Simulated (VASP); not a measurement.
Crystal: NdN.

```
CELL_PARAMETERS angstrom
0.00000 2.56600 2.56600
2.56600 0.00000 2.56600
2.56600 2.56600 0.00000
ATOMIC_POSITIONS crystal
Nd 0.50000 0.50000 0.50000
N 0.00000 0.00000 0.00000
```

The cell comes from a database or a generator and needn't be the stable form of this composition.

Base run:

```yaml
Program: VASP 6.6.1
Functional: TPSS
Potentials_or_basis: VASP PAW PBE potentials, release 64 (Nd, N)
Cutoff: 520 eV
k_mesh: 7 × 7 × 7
Occupations: fermi-dirac, width 0.05 eV
Spin: collinear spin, ferromagnetic start
Starting_moments: "[3.0, 0.0] μB"
```

Its results: pressure -2.4 GPa; net moment 2.99 μB per cell; site moments Nd +2.76; N -0.11 μB.

Question: The run is repeated on the same cell with these changes: functional from TPSS to RPBE. What comes out?

Answer: Pressure 0.8 GPa; net moment 3.00 μB per cell; site moments Nd +2.84; N -0.14 μB.

Caveats: the magnetic or orbital state may not be the lowest; the PAW data sets were made with another functional, which shifts forces and pressure a little.

Wall-clock times with 2 atoms in the input: RPBE band structure, 2.9 min; TPSS band structure, 8.1 min. They ran on one MPI rank of Intel Xeon Platinum 8375C (Ice Lake). The times give a sense of scale, and aren't a controlled comparison. The hosts were shared with other jobs, which can slow a run.
